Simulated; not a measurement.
Theory: DFT PBE, scalar-relativistic, plane waves, PAW. All cells share a 420 eV cutoff and Γ-centred k meshes spaced about 0.3 Å⁻¹ or finer (0.25 for metals, 2π included). No spin polarisation.

Relaxed structures of Al₂In₃Sb₂P, with energies over the first row. Coordination counts P or Sb atoms around Al and In (for each partner element, those within 1.25 times its shortest distance or 1.15 times the sum of covalent radii, where it is the nearest in units of that sum or under 1.3; a plus sign parts groups by distance over the sum of covalent radii; the shortest distance is added where it exceeds 1.18 times the sum of covalent radii; a slash parts the counts of unlike sites).

```json
{"#": "1", "form": "P-3m1", "sites": "Al 2d; In 2d, 1b; Sb 2d; P 1a", "V (Å³/atom)": "24.2", "coordination": "Al 6, In 3/6+6 from 5.1 Å", "ΔE (meV/atom)": "0"}
{"#": "2", "form": "I4/mmm", "sites": "Al 4e; In 2a, 4c; Sb 4d; P 2b", "V (Å³/atom)": "25.4", "coordination": "Al 5, In 4/8 from 4.2 Å", "ΔE (meV/atom)": "73"}
{"#": "3", "form": "P-6m2", "sites": "Al 2g; In 2h, 1e; Sb 2i; P 1a", "V (Å³/atom)": "31.2", "coordination": "Al 4, In 3/5", "ΔE (meV/atom)": "80"}
```

A further structure, relaxed alike:

```
Al In Sb P
1.0
     4.20402    0.00000    0.00000
     0.00000    4.20402    0.00000
     0.00000    0.00000   13.69041
Al In Sb P
2 3 2 1
Cartesian
  2.1020 0.0000 12.4079
  0.0000 2.1020 1.2825
  0.0000 2.1020 8.8737
  2.1020 0.0000 4.8167
  0.0000 0.0000 6.8452
  2.1020 2.1020 10.7867
  2.1020 2.1020 2.9037
  0.0000 0.0000 0.0000
```

**Question.** Where does it fall in the ranking, and at what energy?

**Answer.** It is the lowest, 79 meV/atom below row 1, with space group P-4m2 (No. 115) and 30.2 Å³/atom. Counting P or Sb atoms around Al and In, this cell has Al 4, In 2/8 from 4.9 Å and row 1 has Al 6, In 3/6+6 from 5.1 Å. Al is surrounded by 2 P at 2.46 Å and 2 Sb at 2.65 Å; In on a site of symmetry 2mm is surrounded by 2 Sb at 2.84 Å and 2 In at 2.92 Å; Sb has 2 Al at 2.65 Å and 2 In at 2.84 Å; around P lie 4 Al at 2.46 Å; 1 more site not described.

The k mesh leaves some 4 meV/atom of noise in the energy of each metallic cell. Spin–orbit coupling, which can matter for Sb, is left out. With atoms moved at random, row 1 ended within 5 meV/atom of its own energy, in a cell of lower symmetry. With atoms moved at random, the further cell ended within 5 meV/atom of its own energy, in a cell of lower symmetry. Other cells relaxed within their symmetry can be saddle points. Some types were kept out of the candidates beforehand, so the set may lack a known form.

Wall-clock times, where recorded: PBE cell relaxation (4 runs, 8 atoms), 72 s to 7.3 min each on one thread; PBE phonon run, 19 min on 3 threads. They ran on Intel Xeon Platinum 8488C (Sapphire Rapids). Launch command of the longest: `dft run input.yaml --threads 3 --pin off --max-ram 7680MiB --backend cpu --events-out ev --progress --plain --runs-dir out`. This isn't a like-for-like benchmark. The hosts were shared with other jobs. The program was a development build.
